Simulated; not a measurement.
## Two states of MoN

```yaml
crystal:
  lattice:
    - [4.37482, 2.18741, 2.18741]
    - [2.18741, 4.37482, 2.18741]
    - [2.18741, 2.18741, 4.37482]
  atoms:
    - { symbol: Mo, position: [0.00000, 0.00000, 0.00000] }
    - { symbol: Mo, position: [0.50000, 0.50000, 0.50000] }
    - { symbol: N, position: [0.25000, 0.25000, 0.25000] }
    - { symbol: N, position: [0.75000, 0.75000, 0.75000] }
```

Level: PBE, with U_eff = 2.02 eV on Mo d (all-electron-ortho-atomic projectors); 420 eV; 7×7×7 (shifted by 0.5, 0.5, 0.5 steps) mesh; fermi-dirac occupations (width 0.1 eV); the program, fixed geometry.

State A: no moments (collinear spin). State B: Mo1 up, Mo2 down (collinear spin).

**Question.** Which state is lower, and how do they differ?

**Answer.** State B is lower by 18.9 meV an atom at zero smearing; in free energy at this smearing B lies -16.1 meV an atom from A.

```tsv
state	free energy (meV/atom)	largest moment in a small sphere (μB)	net moment (μB/cell)	gap on mesh (eV)	pressure (GPa)	largest force (eV/Å)
A	16.1	0.00	0.00	metal	-7.6	0.00
B	0.0	1.25	0.00	metal	10.1	0.00
```

Origin: a known structure type with other elements, at an estimated volume, so it need not be a known compound. Caveats: the k mesh is coarse if the cell is a metal; atoms or cell far from equilibrium.

Cost: of two timed runs behind this (inputs of 4 atoms), the shorter took 60 s of wall time and the longer 1.8 min, on one thread (processor not recorded). The program was a development build.
